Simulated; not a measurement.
Rb₃Sb, BiF3 type, relaxed with r2SCAN. The symmetry is Fm-3m (No. 225, cubic); a = 8.836 Å in the conventional setting, 43.12 Å³ an atom. Around Rb lie 4 Rb at 3.83 Å and 4 Sb at 3.83 Å; around Rb lie 8 Rb at 3.83 Å and 6 Sb at 4.42 Å; around Sb lie 14 Rb at 3.83–4.42 Å.

The axes x, y and z are those of this cell:
```yaml
crystal:
  lattice:
    - [0.00000, 4.41816, 4.41816]
    - [4.41816, 0.00000, 4.41816]
    - [4.41816, 4.41816, 0.00000]
  atoms:
    - { symbol: Rb, position: [0.25000, 0.25000, 0.25000] }
    - { symbol: Rb, position: [0.75000, 0.75000, 0.75000] }
    - { symbol: Rb, position: [0.50000, 0.50000, 0.50000] }
    - { symbol: Sb, position: [0.00000, 0.00000, 0.00000] }
```

Unstrained: PBE gives an indirect gap of 0.533 eV, from X to Γ; the least direct gap is 0.699 eV at Γ. The r2SCAN gap is indirect, 1.049 eV (X to Γ), below the direct gap of 1.212 eV at Γ. HSE06 gives an indirect gap of 1.108 eV, from X to Γ; the least direct gap is 1.258 eV at Γ. Meshes: PBE 6×6×6, r2SCAN 6×6×6, HSE06 4×4×4. Strains are changes of length per length, and xy shears are angles. After each strain the atoms were relaxed again with r2SCAN within the symmetry that the strain leaves, so tilts or polar shifts that break it weren't tested; points keep the names that they have in the unstrained zone. Note: simulated data, non-magnetic, for a generated structure that need not be the stable one.

(1) Apply isotropic -0.5 % on every length. How far does the gap move, against the unstrained cell?

(2) One strain changed the r2SCAN stress by xx -0.41, yy -0.41, zz -0.41, xy +0.20, xz +0.20, yz +0.20 GPa (compression positive) and the gap by -0.111 eV (PBE), -0.127 eV (r2SCAN), -0.133 eV (HSE06). Which kind of strain was it, and roughly how large?

(3) Estimate what uniaxial -3.0 % along x, other directions held does to the gap.

(4) Estimate what xy shear, engineering strain (angle) +2.5 % does to the gap.

Answers

(1) PBE: the gap goes from 0.533 to 0.574 eV (+0.041 eV). r2SCAN: the gap goes from 1.049 to 1.097 eV (+0.048 eV). HSE06: the gap goes from 1.108 to 1.159 eV (+0.051 eV). The r2SCAN energy rises by 0.5 meV an atom.

(2) Epitaxial +2.0 % in the plane normal to [111], free normal strain -0.46 %. The pattern of the stress gives the kind; the size needs the stiffness, so it is an estimate.

(3) PBE: the gap goes from 0.533 to 0.598 eV (+0.065 eV). r2SCAN: the gap goes from 1.049 to 1.124 eV (+0.075 eV). HSE06: the gap goes from 1.108 to 1.193 eV (+0.085 eV). The r2SCAN energy rises by 2.3 meV an atom.

(4) PBE: the gap goes from 0.533 to 0.506 eV (-0.027 eV); the X points, equivalent before, split by 25 meV, and the valence top lies at those like (1/2, 1/2, 0). r2SCAN: the gap goes from 1.049 to 1.020 eV (-0.029 eV); the X points, equivalent before, split by 27 meV, and the valence top lies at those like (1/2, 1/2, 0). HSE06: the gap goes from 1.108 to 1.080 eV (-0.028 eV); the X points, equivalent before, split by 26 meV, and the valence top lies at those like (-1/2, -1/2, 0). The r2SCAN energy rises by 1.1 meV an atom.

Spin-orbit coupling is left out, which matters wherever the heavy atoms make up the band edges.

The meshes of the hybrids are coarse, so their gaps aren't converged to the digits shown.

Wall time of the runs with 4 atoms in the input: PBE single point (5 runs), 4.6 to 13 s each; r2SCAN single point (5 runs), 11 to 26 s each; HSE06 single point (5 runs), 3.1 to 7.3 min each. They ran on 2 threads of Arm Neoverse N1. Launch command: `dft run input.yaml --threads 2 --pin off --max-ram 2211MiB --backend cpu --events-out ev --progress --plain --runs-dir out`. This isn't a like-for-like benchmark. The hosts were shared with other jobs. The program was a development build.
